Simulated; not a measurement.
**A strain series on LuSb (zincblende): uniaxial along z, other directions held**

LuSb in the zincblende structure, relaxed with r2SCAN in a PAW code, then strained (uniaxial along z, other directions held; changes of length per length, axes as in the cell below) with the atoms relaxed again within the symmetry that is left. It is cubic, F-43m (No. 216); conventional cell a = 6.804 Å, 39.37 Å³ an atom. Around Lu lie 4 Sb at 2.95 Å; around Sb lie 4 Lu at 2.95 Å. (Calculated; spin-unpolarised; the phase may be known or hypothetical.)

```yaml
crystal:
  lattice:
    - [0.00000, 3.40204, 3.40204]
    - [3.40204, 0.00000, 3.40204]
    - [3.40204, 3.40204, 0.00000]
  atoms:
    - { symbol: Lu, position: [0.00000, 0.00000, 0.00000] }
    - { symbol: Sb, position: [0.25000, 0.25000, 0.25000] }
```

Gaps are the least over each mesh (PBE 6×6×6, r2SCAN 6×6×6, HSE06 4×4×4 when unstrained) and the special points, which keep their unstrained names; stress is the change from the unstrained cell, compression positive.

```
strain (%)  gap, PBE (eV)  gap, r2SCAN (eV)  gap, HSE06 (eV)  edges, HSE06  stress along the strain, r2SCAN (GPa)  energy rise, r2SCAN (meV/atom)
     -5.49          1.331             1.634            1.981             X                                  +2.59                            17.4
     -3.67          1.406             1.708            2.061             X                                  +1.74                             7.8
      -1.0          1.512             1.814            2.174             X                                  +0.48                             0.6
       0.0          1.550             1.852            2.214             X                                   0.00                             0.0
     +5.25          1.428             1.722            2.082             X                                  -2.53                            16.5
```

Problem. Estimate the row for a strain of +5.62 %.

Solution.
```
strain (%)  gap, PBE (eV)  gap, r2SCAN (eV)  gap, HSE06 (eV)  edges, HSE06  stress along the strain, r2SCAN (GPa)  energy rise, r2SCAN (meV/atom)
     +5.62          1.419             1.713            2.074             X                                  -2.71                            18.9
```

Between zero and the nearest strains the slope of the HSE06 gap against strain is +0.041 eV per percent for negative and -0.025 for positive strain; it falls either way, as happens when edge states split or other valleys take over.

Spin-orbit coupling is left out, which matters wherever the heavy atoms make up the band edges.

The meshes of the hybrids are coarse, so their gaps aren't converged to the digits shown.

Wall times with 2 atoms in the input: PBE single point (6 runs), 2.5 to 5.1 s each; r2SCAN single point (6 runs), 5.4 to 11 s each; HSE06 single point (6 runs), 31 to 88 s each. They ran on 2 to 4 threads (processor not recorded). Launch command of the longest: `dft run input.yaml --threads 4 --pin off --max-ram 3686MiB --backend cpu --events-out ev --progress --plain --runs-dir out`. Each time covers all that its run computed. The program was a development build.
